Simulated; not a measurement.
Theory: DFT PBE, scalar-relativistic, plane waves, PAW. The screen uses 420 eV, coarse Γ-centred meshes (up to 0.6 Å⁻¹ on the start cell), Gaussian smearing of 0.2 eV, tolerances of 0.08 eV/Å and 0.8 GPa and 16 steps at most, with the symmetry of each start kept. No spin polarisation. Energies are free energies per atom, good to about 0.1 eV/atom between metallic cells, end volumes are rough, and groups of ends are read at 0.1 Å.

The elements of RbAg₄ can share one set of fixed sites in P6/mmm (No. 191) in more than one way. Two unrelaxed cells with guessed sizes:

First order: Rb on 1a; Ag on 3g and 1b.

```
Rb Ag
1.0
     5.23940    0.00000    0.00000
    -2.61970    4.53746    0.00000
     0.00000    0.00000    5.68039
Rb Ag
1 4
Cartesian
  0.0000 0.0000 0.0000
  2.6197 0.0000 2.8402
  -1.3099 2.2687 2.8402
  1.3099 2.2687 2.8402
  0.0000 0.0000 2.8402
```

Second order: Rb on 1b; Ag on 3g and 1a.

```
Rb Ag
1.0
     5.47402    0.00000    0.00000
    -2.73701    4.74064    0.00000
     0.00000    0.00000    5.36829
Rb Ag
1 4
Direct
  0.00000 0.00000 0.50000
  0.50000 0.00000 0.50000
  0.00000 0.50000 0.50000
  0.50000 0.50000 0.50000
  0.00000 0.00000 0.00000
```

Problem. Which choice of sites is favoured after relaxing, and by what margin per atom?

Solution. The first ends lower, by about 0.82 eV/atom. Both keep their space group. The first ends at 34.5 Å³/atom with a = 5.577 Å, c = 6.406 Å. Rb has 2 Ag at 3.20 Å; around Ag on a site of symmetry mmm lie 6 Ag at 2.79 Å; Ag on a site of symmetry 6/mmm has 6 Ag at 2.79 Å and 2 Rb at 3.20 Å. The second ends at 43.5 Å³/atom with a = 6.166 Å, c = 6.614 Å. Rb is surrounded by 6 Ag at 3.08 Å and 2 Ag at 3.31 Å; Ag on a site of symmetry mmm is surrounded by 4 Ag at 3.08 Å and 2 Rb at 3.08 Å; Ag on a site of symmetry 6/mmm is surrounded by 2 Rb at 3.31 Å.

Both are trial structures, held by their symmetry.

Cost: of two of the runs behind this (PBE cell relaxation; inputs of 5 atoms), the shorter needed 17 s of wall time and the longer 44 s, on one thread of Intel Xeon Platinum 8259CL (Skylake/Cascade Lake). Launch command: `dft run input.yaml --threads 1 --pin off --max-ram 2560MiB --backend cpu --events-out ev --progress --plain --runs-dir out`. The hosts were shared, so the times are rough. The program was a development build.
